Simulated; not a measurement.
Gd4Cl11: frames of a relaxation, V_Cl, charge +0, atoms relaxed at the host's cell

All numbers are calculated (PBE+U (Gd 5 eV), collinear spin, no spin-orbit coupling; PAW set soft_2, 420 eV, k-mesh 2×2×2), not measured.

Positions in Å and forces in eV/Å; free energies count from the last frame.

```
15
Lattice="-7.556 0.000 0.000 3.778 6.544 0.000 0.000 0.000 -8.157" Properties=species:S:1:pos:R:3:forces:R:3 pbc="T T T" step=1 dE=0.161eV
Gd    0.000    4.362   -3.059   -0.123    0.296    0.000
Gd    0.000    4.362   -7.137   -0.025    0.013    0.000
Gd   -3.778    2.181   -1.020    0.179    0.076    0.033
Gd   -3.778    2.181   -5.098    0.179    0.076   -0.033
Cl   -5.721    1.984   -7.137   -0.051    0.006    0.000
Cl   -2.636    0.597   -3.059   -0.196    0.075    0.000
Cl   -2.636    0.597   -7.137   -0.003   -0.097    0.000
Cl   -2.978    3.963   -3.059   -0.176   -0.109    0.000
Cl   -2.978    3.963   -7.137    0.027    0.042    0.000
Cl    1.943    4.560   -1.020    0.005   -0.316   -0.265
Cl    1.943    4.560   -5.098    0.005   -0.316    0.265
Cl   -1.142    5.946   -1.020   -0.103    0.183   -0.150
Cl   -1.142    5.946   -5.098   -0.103    0.183    0.150
Cl   -0.801    2.581   -1.020    0.193   -0.057   -0.146
Cl   -0.801    2.581   -5.098    0.193   -0.057    0.146
```

```
15
Lattice="-7.556 0.000 0.000 3.778 6.544 0.000 0.000 0.000 -8.157" Properties=species:S:1:pos:R:3:forces:R:3 pbc="T T T" step=2 dE=0.058eV
Gd   -0.114    4.475   -3.059   -0.067    0.066    0.000
Gd   -0.005    4.376   -7.137    0.097   -0.086    0.000
Gd   -3.690    2.193   -0.970   -0.087   -0.083   -0.271
Gd   -3.690    2.193   -5.148   -0.087   -0.083    0.271
Cl   -5.702    1.994   -7.137    0.118    0.079    0.000
Cl   -2.706    0.629   -3.059    0.141   -0.156    0.000
Cl   -2.579    0.534   -7.137    0.043   -0.127    0.000
Cl   -3.041    3.936   -3.059    0.172    0.120    0.000
Cl   -2.937    4.004   -7.137    0.088    0.060    0.000
Cl    1.902    4.408   -1.135    0.011    0.164    0.026
Cl    1.902    4.408   -4.983    0.011    0.164   -0.026
Cl   -1.208    6.038   -1.031    0.030   -0.058    0.026
Cl   -1.208    6.038   -5.086    0.030   -0.058   -0.026
Cl   -0.714    2.570   -1.081   -0.250   -0.001    0.067
Cl   -0.714    2.570   -5.037   -0.250   -0.001   -0.067
```

```
15
Lattice="-7.556 0.000 0.000 3.778 6.544 0.000 0.000 0.000 -8.157" Properties=species:S:1:pos:R:3:forces:R:3 pbc="T T T" step=5 dE=0.000eV
Gd   -0.147    4.495   -3.059   -0.002    0.000    0.000
Gd    0.013    4.357   -7.137    0.000    0.011    0.000
Gd   -3.687    2.172   -1.022   -0.008   -0.006    0.007
Gd   -3.687    2.172   -5.096   -0.008   -0.006   -0.007
Cl   -5.661    2.036   -7.137   -0.013    0.002    0.000
Cl   -2.624    0.582   -3.059    0.004   -0.002    0.000
Cl   -2.586    0.483   -7.137    0.000    0.001    0.000
Cl   -3.010    3.977   -3.059    0.004    0.003    0.000
Cl   -2.917    3.995   -7.137    0.006    0.000    0.000
Cl    1.884    4.423   -1.156    0.007    0.000    0.003
Cl    1.884    4.423   -4.962    0.007    0.000   -0.003
Cl   -1.207    6.049   -1.037   -0.002    0.002    0.004
Cl   -1.207    6.049   -5.080   -0.002    0.002   -0.004
Cl   -0.777    2.576   -1.066    0.002   -0.005    0.002
Cl   -0.777    2.576   -5.052    0.002   -0.005   -0.002
```

Caveats: open f or d shells may hold a state above the lowest.

Time and hardware: 4 timed runs behind this (inputs of 8 to 16 atoms) took 7.6 to 62 s of wall time each, on 8 threads of Arm Neoverse V1. For example: PBE+U single point (16 atoms), 7.6 s; PBE+U relaxation (15 atoms), 42 s; PBE+U cell relaxation (8 atoms), 62 s. Launch command: `dft run input.yaml --threads 8 --pin off --max-ram 14336MiB --backend cpu --events-out ev --progress --plain --runs-dir out`. This isn't a like-for-like benchmark. The machines were shared, and the program was a development build.
